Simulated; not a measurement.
# Ba on Ru(0001): change of the work function, part 2 of 5

How does one ordered layer of Ba (fcc site) change the work function of Ru(0001), and what dipole does each adsorbate carry?

Plane-wave DFT, RPBE, built-in PAW.

So far, work function, upper face (eV): step 2 (the clean slab) 4.86.

## (3) Adsorbate added

System of this step: Ba/Ru(0001). The cell holds 17 atoms: 16 Ru and 1 Ba. Its edges and angles: a = 5.400 Å, b = 5.400 Å, c = 27.867 Å, α = 90.0°, β = 90.0°, γ = 60.0°. Vacuum lies along c.

The clean slab as it ended is repeated in the plane and the adsorbate is set on one face; the cell's size fixes the coverage, and the k-mesh shrinks with it to keep the sampling density about even. Adsorbate and upper layers relax, since the dipole depends on the height.

input.yaml reads:

```yaml
crystal:
  lattice:
    - [5.4, 0.0, 0.0]
    - [2.7, 4.6765371804, 0.0]
    - [0.0, 0.0, 27.8666926375]
  atoms:
    - { symbol: Ru, position: [0.3333333333, 0.3333333333, 0.3229662062] }
    - { symbol: Ru, position: [0.0, 0.0, 0.3997029768] }
    - { symbol: Ru, position: [0.3333333333, 0.3333333333, 0.4778208269] }
    - { symbol: Ru, position: [0.0, 0.0, 0.5530461624] }
    - { symbol: Ru, position: [0.3333333333, 0.8333333333, 0.3229662062] }
    - { symbol: Ru, position: [0.0, 0.5, 0.3997029768] }
    - { symbol: Ru, position: [0.3333333333, 0.8333333333, 0.4778208269] }
    - { symbol: Ru, position: [0.0, 0.5, 0.5530461624] }
    - { symbol: Ru, position: [0.8333333333, 0.3333333333, 0.3229662062] }
    - { symbol: Ru, position: [0.5, 0.0, 0.3997029768] }
    - { symbol: Ru, position: [0.8333333333, 0.3333333333, 0.4778208269] }
    - { symbol: Ru, position: [0.5, 0.0, 0.5530461624] }
    - { symbol: Ru, position: [0.8333333333, 0.8333333333, 0.3229662062] }
    - { symbol: Ru, position: [0.5, 0.5, 0.3997029768] }
    - { symbol: Ru, position: [0.8333333333, 0.8333333333, 0.4778208269] }
    - { symbol: Ru, position: [0.5, 0.5, 0.5530461624] }
    - { symbol: Ba, position: [0.1666666667, 0.1666666667, 0.6770337938] }
kpoints:
  mp_grid: { grid: [7, 7, 1] }
hamiltonian:
  xc: rpbe
scf:
  occupations: { method: fermi_dirac, width: 0.1 }
  convergence: { dr2_threshold: 1.0e-08 }
efield:
  axis: 3
  dipole_correction: true
  ramp_position: 0.97
  ramp_width: 0.06
relax:
  f_tol: 0.02
  max_steps: 60
  constraints: [{ sites: [0, 1, 4, 5, 8, 9, 12, 13] }]
output:
  bader: true
  dos: { projected: true, e_range: [-8, 4] }
  write_potential: true
  write_density: true
  volumetric_format: npy
  elf: true
```

Started as:

```sh
> dft run input.yaml --threads 4 --pin off --max-ram 6144MiB --backend cpu --events-out ev --progress --plain --runs-dir out
```

Numbers of over 12 decimals in the logs are rounded to 6 here.

The program printed:

```text
[...]
Crystal: 17 atoms, lattice volume = 703.726 Å³
Basis set: ecut = 420 eV, 13635 PW (Γ), exchange–correlation on 80×80×384 points (8 copies of the dense FFT grid, shifted against one another)
Bands: 160, of which v1, the nominal top of the filled ones, is band 133 counted from 1 (132 counted from 0)
Symmetry: 6 space group operations
[...]
k-points: 8 of 49 (time reversal used)
[...]
SCF iter   1: F=—  HF=-100128.857589 eV  |F-HF|=—  |Δ(HF+E_count)|=         —  Δρ=1.40e-2  dr2=3.77e1  ethr=1.77e-3  p=0.423 e·Å  D=1.09e-1 V/Å  ΔV_dip=-3.03 eV  dr2_dipole=2.29e1  V_vac-E_F(+/−)=1.82/4.85 eV  ⟨swp⟩=9.8  Hψ=6245  notcnv=0
[...]
SCF iter  14: F=-100128.445065 eV  HF=-100128.445065 eV  |F-HF|=3.57e-9  |Δ(HF+E_count)|=  7.28e-11  Δρ=5.39e-7  dr2=5.89e-9  ethr=3.76e-12  p=0.316 e·Å  D=8.13e-2 V/Å  ΔV_dip=-2.26 eV  dr2_dipole=1.52e-10  V_vac-E_F(+/−)=2.64/4.90 eV  ⟨swp⟩=10.5  Hψ=9331  notcnv=0
SCF 1 converged in 14 iterations: F = -100128.445065 eV  dr2 = 5.89e-9
[...]
relax step   1: F+E_penalty+E_count = -100128.44506502 eV  Δ(F+E_penalty+E_count) = +0.000e0 eV  max|allowed force component| = 1.082e0 eV/Å  Δτ_max = 0.0000 Å  (14 SCF iters, accepted)
[...]
SCF iter  12: F=-100128.644866 eV  HF=-100128.644866 eV  |F-HF|=1.14e-9  |Δ(HF+E_count)|=   1.67e-8  Δρ=4.69e-7  dr2=3.95e-9  ethr=3.76e-12  p=0.325 e·Å  D=8.37e-2 V/Å  ΔV_dip=-2.33 eV  dr2_dipole=5.35e-10  V_vac-E_F(+/−)=2.57/4.91 eV  ⟨swp⟩=11.1  Hψ=9978  notcnv=0
SCF 2 converged in 12 iterations: F = -100128.644866 eV  dr2 = 3.95e-9
relax step   2: F+E_penalty+E_count = -100128.64486583 eV  Δ(F+E_penalty+E_count) = -1.998e-1 eV  max|allowed force component| = 1.038e0 eV/Å  Δτ_max = 0.1748 Å  (12 SCF iters, accepted)
SCF iter   1: F=—  HF=-100128.882187 eV  |F-HF|=—  |Δ(HF+E_count)|=         —  Δρ=4.42e-3  dr2=1.30e0  ethr=2.27e-3  p=0.325 e·Å  D=8.37e-2 V/Å  ΔV_dip=-2.33 eV  dr2_dipole=1.19e-1  V_vac-E_F(+/−)=2.60/4.93 eV  ⟨swp⟩=6.2  Hψ=3147  notcnv=0
[...]
SCF iter  12: F=-100128.847423 eV  HF=-100128.847423 eV  |F-HF|=2.42e-9  |Δ(HF+E_count)|=   4.81e-8  Δρ=4.73e-7  dr2=5.31e-9  ethr=3.76e-12  p=0.344 e·Å  D=8.85e-2 V/Å  ΔV_dip=-2.47 eV  dr2_dipole=1.14e-10  V_vac-E_F(+/−)=2.44/4.90 eV  ⟨swp⟩=11.6  Hψ=10077  notcnv=0
SCF 3 converged in 12 iterations: F = -100128.847423 eV  dr2 = 5.31e-9
relax step   3: F+E_penalty+E_count = -100128.84742295 eV  Δ(F+E_penalty+E_count) = -2.026e-1 eV  max|allowed force component| = 8.471e-1 eV/Å  Δτ_max = 0.1950 Å  (12 SCF iters, accepted)
[...]
relax step   4: F+E_penalty+E_count = -100128.98296028 eV  Δ(F+E_penalty+E_count) = -1.355e-1 eV  max|allowed force component| = 4.848e-1 eV/Å  Δτ_max = 0.1950 Å  (12 SCF iters, accepted)
[...]
relax step   5: F+E_penalty+E_count = -100129.02777465 eV  Δ(F+E_penalty+E_count) = -4.481e-2 eV  max|allowed force component| = 2.166e-1 eV/Å  Δτ_max = 0.1350 Å  (10 SCF iters, accepted)
[...]
relax step   6: F+E_penalty+E_count = -100129.03488642 eV  Δ(F+E_penalty+E_count) = -7.112e-3 eV  max|allowed force component| = 2.640e-2 eV/Å  Δτ_max = 0.0530 Å  (10 SCF iters, accepted)
SCF iter   1: F=—  HF=-100129.033658 eV  |F-HF|=—  |Δ(HF+E_count)|=         —  Δρ=2.27e-4  dr2=1.50e-3  ethr=2.10e-5  p=0.398 e·Å  D=1.02e-1 V/Å  ΔV_dip=-2.85 eV  dr2_dipole=3.11e-4  V_vac-E_F(+/−)=2.05/4.90 eV  ⟨swp⟩=1.6  Hψ=1557  notcnv=0
[...]
SCF iter   8: F=-100129.035078 eV  HF=-100129.035078 eV  |F-HF|=1.95e-9  |Δ(HF+E_count)|=   7.83e-9  Δρ=3.55e-7  dr2=1.89e-9  ethr=3.76e-12  p=0.398 e·Å  D=1.02e-1 V/Å  ΔV_dip=-2.85 eV  dr2_dipole=5.40e-10  V_vac-E_F(+/−)=2.05/4.90 eV  ⟨swp⟩=9.2  Hψ=8416  notcnv=0
SCF 7 converged in 8 iterations: F = -100129.035078 eV  dr2 = 1.89e-9
relax step   7: F+E_penalty+E_count = -100129.03507813 eV  Δ(F+E_penalty+E_count) = -1.917e-4 eV  max|allowed force component| = 4.038e-3 eV/Å  Δτ_max = 0.0044 Å  (8 SCF iters, accepted)
NSCF: frozen V_eff on 8 k-points
[...]
SCF converged after 8 iterations
Free energy (F): -100129.035078 eV
[...]
Internal energy: -100128.350236 eV  (E = F + TS)
E sigma→0 (E₀):  -100128.692657 eV
Entropy (-TS):   -0.684842 eV (-40.285 meV/atom)
Fermi energy:    5.786850 eV
Dipole field:    D = 0.102331 V/Å  (p = 0.397970 e·Å, saw-weighted, corrected)
Work function:   Φ+ = 2.0490 eV   Φ− = 4.9007 eV
[...]
--- Forces (eV/Å), atoms counted from 1 ---
  atom   1  Ru     0.02719263     0.01569967     0.34097249
  atom   2  Ru     0.09146125     0.05280518    -0.29810696
  atom   3  Ru    -0.00349659    -0.00201876     0.00301297
  atom   4  Ru    -0.00168315    -0.00097176    -0.00049505
  atom   5  Ru     0.00000000    -0.03139934     0.34097249
  atom   6  Ru    -0.00000000    -0.10561035    -0.29810696
  atom   7  Ru     0.00000000     0.00403752     0.00301297
  atom   8  Ru     0.00000000     0.00194353    -0.00049505
  atom   9  Ru    -0.02719263     0.01569967     0.34097249
  atom  10  Ru    -0.09146125     0.05280518    -0.29810696
  atom  11  Ru     0.00349659    -0.00201876     0.00301297
  atom  12  Ru     0.00168315    -0.00097176    -0.00049505
  atom  13  Ru     0.00000000     0.00000000     0.28789510
  atom  14  Ru    -0.00000000    -0.00000000    -0.42300746
  atom  15  Ru     0.00000000    -0.00000000     0.00312516
  atom  16  Ru     0.00000000    -0.00000000    -0.00201178
  atom  17  Ba     0.00000000    -0.00000000    -0.00220709
  max |Σ_I F_I| component: 5.57e-5 eV/Å
--- Band table (eV; the first three rows and the last of 8) ---
  k-point 0: bands = [... 129 lower, 5.9603, 6.1536, 6.5350, 6.5350, 6.6170, 6.7670, 6.7670, 6.8148, ... 23 higher]
  k-point 1: bands = [... 129 lower, 5.9159, 5.9664, 6.2199, 6.4150, 6.4320, 6.4683, 6.5529, 6.6715, ... 23 higher]
  k-point 2: bands = [... 129 lower, 5.6066, 5.6942, 5.7614, 5.8062, 5.9658, 6.0977, 6.1109, 6.1882, ... 23 higher]
  k-point 7: bands = [... 129 lower, 5.2394, 5.3550, 5.3861, 5.4801, 5.5722, 5.6041, 6.0046, 6.0308, ... 23 higher]
--- Relaxed structure (7 steps of the walk, 7 accepted, 0 SCFs on fresh bases) ---
  F+E_penalty+E_count = -100129.03507813 eV   max|allowed force component| = 4.038e-3 eV/Å
  atoms:
    - { symbol: Ru, position: [0.333333, 0.333333, 0.3229662062] }
    - { symbol: Ru, position: [2.6667121670171404e-17, 2.6667121670171407e-17, 0.3997029768] }
    - { symbol: Ru, position: [0.334155, 0.334155, 0.477777] }
    - { symbol: Ru, position: [-0.00359127, -0.00359127, 0.553203] }
    - { symbol: Ru, position: [0.333333, 0.833333, 0.3229662062] }
    - { symbol: Ru, position: [5.551115123125783e-17, 0.5, 0.3997029768] }
    - { symbol: Ru, position: [0.334155, 0.831691, 0.477777] }
    - { symbol: Ru, position: [-0.00359127, 0.507183, 0.553203] }
    - { symbol: Ru, position: [0.833333, 0.333333, 0.3229662062] }
    - { symbol: Ru, position: [0.500000, 2.6667121670171407e-17, 0.3997029768] }
    - { symbol: Ru, position: [0.831691, 0.334155, 0.477777] }
    - { symbol: Ru, position: [0.507183, -0.00359127, 0.553203] }
    - { symbol: Ru, position: [0.833333, 0.833333, 0.3229662062] }
    - { symbol: Ru, position: [0.500000, 0.5, 0.3997029768] }
    - { symbol: Ru, position: [0.833333, 0.833333, 0.476723] }
    - { symbol: Ru, position: [0.500000, 0.5, 0.555053] }
    - { symbol: Ba, position: [0.166667, 0.166667, 0.650011] }
--- Bader charges: 17 sites ---
  site symbol  charge [e]  shift [e]
     0     Ru     -0.0530     0.0000
     1     Ru      0.0512     0.0000
     2     Ru      0.0389     0.0000
     3     Ru     -0.2711     0.0000
     4     Ru     -0.0530     0.0000
     5     Ru      0.0511     0.0000
     6     Ru      0.0389     0.0000
     7     Ru     -0.2711     0.0000
     8     Ru     -0.0530     0.0000
     9     Ru      0.0512     0.0000
    10     Ru      0.0389     0.0000
    11     Ru     -0.2711     0.0000
    12     Ru     -0.0539     0.0000
    13     Ru      0.0525     0.0000
    14     Ru      0.0514     0.0001
    15     Ru     -0.2503     0.0000
    16     Ba      0.9024     0.0000
  estimated error of the sums over rays = 6.7e-4 e
```

Run time: 8.1 min. Hardware: 4 threads of Arm Neoverse N1, shared host; peak memory 2.9 GiB.

The steps of the relaxation:

```
step  energy less that of the first step (eV)  largest force component (eV/Å)
   1                                   0.0000                          1.0823
   2                                  -0.1998                          1.0383
   3                                  -0.4024                          0.8471
   4                                  -0.5379                          0.4848
   5                                  -0.5827                          0.2166
   6                                  -0.5898                          0.0264
   7                                  -0.5900                          0.0040
```

The run keeps the 6 symmetry operations that it works with, so distortions that break them were not tested.

The atoms that moved most (Å):

```
atom      dx      dy      dz  length
Ba17   0.000   0.000  -0.753   0.753
Ru16   0.000   0.000   0.056   0.056
Ru12   0.029  -0.017   0.004   0.034
 Ru8   0.000   0.034   0.004   0.034
 Ru4  -0.029  -0.017   0.004   0.034
Ru15   0.000   0.000  -0.031   0.031
 Ru3   0.007   0.004  -0.001   0.008
 Ru7   0.000  -0.008  -0.001   0.008
```

This step gave:

* energy at zero smearing: -100128.6927 eV
* work function, upper face: 2.049 eV
* work function, lower face: 4.901 eV
* dipole along the normal: 0.3980 e·Å
* step between the vacuum levels: -2.852 eV

Running mean over 2.138 Å of the planar mean; the ramp of the sawtooth is left out. The electron's electrostatic potential energy less the Fermi level by z:

```
z (Å)  electron's electrostatic potential energy less the Fermi level (eV)
  3.5                                                                 4.90
  4.0                                                                 4.90
  4.5                                                                 4.90
  5.0                                                                 4.89
  5.5                                                                 4.87
  6.0                                                                 4.81
  6.5                                                                 4.58
  7.0                                                                 3.78
  7.5                                                                0.593
  8.0                                                                -6.38
  8.5                                                                -12.4
  9.0                                                                -14.3
  9.5                                                                -14.6
 10.0                                                                -14.7
 10.5                                                                -14.8
 11.0                                                                -14.8
 11.5                                                                -14.8
 12.0                                                                -14.5
 12.5                                                                -14.5
 13.0                                                                -14.8
 13.5                                                                -14.9
 14.0                                                                -15.0
 14.5                                                                -14.9
 15.0                                                                -14.7
 15.5                                                                -14.3
 16.0                                                                -12.2
 16.5                                                                -6.88
 17.0                                                                -2.32
 17.5                                                                -1.98
 18.0                                                                -2.93
 18.5                                                                -3.02
 19.0                                                                -2.02
 19.5                                                               -0.489
 20.0                                                                0.800
 20.5                                                                 1.45
 21.0                                                                 1.74
 21.5                                                                 1.90
 22.0                                                                 1.97
 22.5                                                                 2.01
 23.0                                                                 2.03
 23.5                                                                 2.04
 24.0                                                                 2.04
 24.5                                                                 2.05
```

The density of states has structure finer than the step of the table below, so its rows give means over 0.5 eV, whole bins alone (the curve runs from -8 to 1.98 eV). Peaks (eV: height): -4.06: 42.9, -2.65: 40.2, -2.20: 44.4, -2.02: 40.2, -1.41: 40.6, 0.87: 40.3, 1.29: 49.9.

Density of states against energy, zero at the Fermi level; means over each step:

energy (eV), density of states (states/eV a cell) and a bar:
```
     -7.5        0.3 
     -7.0        0.9 #
     -6.5        1.1 #
     -6.0        6.2 ######
     -5.5       19.5 ###################
     -5.0       19.8 ###################
     -4.5       22.4 #####################
     -4.0       21.8 #####################
     -3.5       15.4 ###############
     -3.0       20.6 ####################
     -2.5       25.9 #########################
     -2.0       31.2 ##############################
     -1.5       27.9 ###########################
     -1.0       16.8 ################
     -0.5       19.2 ##################
      0.0       21.6 #####################
      0.5       20.3 ###################
      1.0       28.2 ###########################
      1.5       26.8 ##########################
```

Projected DOS per atom over height of the atomic layer and energy from the Fermi level. Layers: Ru4 Ru4 Ru4 Ru4 Ba from below.

Ten even steps from '_' (0.00 states/eV) to '@' (2.36 states/eV), each cell a mean:
```
--------__
++%%%%++__
**++++++::
++====++::
**--==**..
**----++..
++::--==::
##++++##..
@@****@@..
##++++%%__
******##__
--======__
========__
++****++__
++++++++__
--####==__
::####::__
__----____
__________
__________
__________
__________
```
Columns: height of the atomic layer (Å) from 9 to 18.1 (not evenly spaced); rows upwards: energy from the Fermi level (eV) from -7.96 to 1.95.

Valence density in the ca plane at fractional y = 0.000, with atoms of Ru within 0.2 Å of it. It is the smooth field of the valence electrons, not physical close to the nuclei.

Values in units of 1e0 e/Å³, 8 rows by 16 columns, each cell a mean:
```
0.4 1.0 5.8 1.0 0.4 0.5 5.2 2.5 0.1 0.0 0.0 0.0 0.0 0.0 0.0 0.0
1.2 0.4 0.7 0.4 1.2 0.5 0.7 0.4 0.1 0.0 0.0 0.0 0.0 0.0 0.0 0.0
0.9 0.4 1.3 0.4 0.9 0.5 1.3 0.6 0.1 0.0 0.0 0.0 0.0 0.0 0.0 0.0
0.3 1.3 7.7 1.3 0.3 0.5 6.8 3.3 0.1 0.0 0.0 0.0 0.0 0.0 0.0 0.0
0.4 1.0 5.8 1.0 0.4 0.5 4.7 2.2 0.2 0.4 0.1 0.0 0.0 0.0 0.0 0.0
1.2 0.4 0.6 0.4 1.2 0.5 0.5 0.3 0.3 1.1 0.3 0.0 0.0 0.0 0.0 0.0
0.9 0.5 1.4 0.4 0.9 0.5 1.1 0.6 0.3 0.9 0.3 0.0 0.0 0.0 0.0 0.0
0.3 1.3 7.7 1.3 0.3 0.5 6.4 3.1 0.1 0.2 0.1 0.0 0.0 0.0 0.0 0.0
```
Columns run along c (16.0 Å, from fractional 0.32 to 0.89 of the cell), rows up along a (5.4 Å). Atoms in or near the plane, at fractional coordinates: Ru at (0.40, 0.00), Ru at (0.55, 0.00), Ru at (0.40, 0.50), Ru at (0.55, 0.51).

Electrostatic potential energy in the ca plane at fractional y = 0.000, with atoms of Ru within 0.2 Å of it. With pseudopotentials it is smooth inside the atoms' cores, unlike the true potential.

Ten even steps from '0' (-83 eV) to '9' (9 eV), each cell a mean:
```
99997200389999996100489999999999999999999999
88998644799988998534799999999999999999999999
67899988999867899888999999999999999999999999
66899999999766899999999999999999999999999999
78899867899878999767899999999999999999999999
99998412589999997312699999999999999999999999
99996100279999996000389999999999999999999999
99997200389999996101589998899999999999999999
88998644799988998645899987788999999999999999
67899988999877899989999876678999999999999999
66899999999766899999999876668999999999999999
78899877899878899877899977678999999999999999
99998411589999997312699988889999999999999999
99996100279999996000389999999999999999999999
```
Columns run along c (16.0 Å, from fractional 0.32 to 0.89 of the cell; values clipped at the 3rd and 97th percentile), rows up along a (5.4 Å). Atoms in or near the plane, at fractional coordinates: Ru at (0.40, 0.00), Ru at (0.55, 0.00), Ru at (0.40, 0.50), Ru at (0.55, 0.51).

ELF in the ca plane at fractional y = 0.000, with atoms of Ru within 0.2 Å of it. It is the smooth field of the valence electrons, not physical close to the nuclei.

Ten even steps from '0' (0.00) to '9' (0.88), each cell a mean:
```
33334766633322335756622210000000111000000000
32232466433222233566322221000001111000000000
44323233232344223233223332100111111000000000
54323333332354223333333332111111110000000000
33232344333233232344322321000011111000000000
32333677533322334667522210000001111000000000
33324745633333325635632111110000111000000000
33334756633323334766632125653100111100000000
32232466433222233565322269996311111100000000
44323233232344223223332489998521111100000000
54323333332354223223332499998521111110000000
33232344333233232343321389998411111100000000
22333677533322333677532147875210111100000000
33324735633333325635632112321000111100000000
```
Columns run along c (16.0 Å, from fractional 0.32 to 0.89 of the cell), rows up along a (5.4 Å). Atoms in or near the plane, at fractional coordinates: Ru at (0.40, 0.00), Ru at (0.55, 0.00), Ru at (0.40, 0.50), Ru at (0.55, 0.51).

The relaxation took 7 steps and lowered the energy by 0.59 eV; the largest force on the free atoms ends at 0.0040 eV/Å.

By hand: a sheet of dipoles makes a step −p/(ε₀A) in the electron's potential. With e/ε₀ = 180.95 V·Å, p = 0.3980 e·Å and A = 25.25 Å², that is −180.95 × (0.3980) / 25.25 = -2.852 eV, and the two vacuum levels of the run differ by -2.852 eV.

The covered face has 2.05 eV, -2.81 eV against the clean one; the bare back face has moved by +0.01 eV, a measure of how thin the slab is.

## (4) Work function against coverage

This step: plane-wave DFT, RPBE, built-in PAW; work function against coverage.

The runs are now put side by side.

Numbers from this step:

```yaml
work_function_of_the_clean_face: 4.864 eV
largest_change_of_the_work_function: -2.815 eV
```

The work function of the covered face by coverage:

```
coverage (adsorbates/nm²)  work function of the covered face (eV)
                     0.00                                    4.86
                     3.96                                    2.05
```

The dipole per adsorbate comes from the change of the cell's dipole. Coverage, by row:

```
coverage (1/nm²)  coverage (ML)  work function (eV)  change (eV)  dipole per adsorbate, positive end outwards (debye)  mean height of the added atoms over the highest substrate atom (Å)
            3.96           0.25               2.049       -2.815                                                1.896                                                               2.646
```

(Part 2 of 5 ends here.)

[Logs are printed without paths, hosts, clocks, repeated set-up lines and the standing remarks that a program may print on its own settings, such as how far it seeks lower states.]

[Hosts, paths, dates, database ids (printed as entryN), source tags and the programs' standing remarks are cut or masked in the printed files.]

[Maps of the electrostatic potential energy from the program leave out the sawtooth potential of an applied field or a dipole correction, so their vacuum need not be flat; planar profiles and work functions include it.]

[The density of states shown here was stored with 400 of the rows of the run's finer table, so its peaks can read low, often by over a quarter, or be missed, and its means over a window can be off by a tenth or more.]
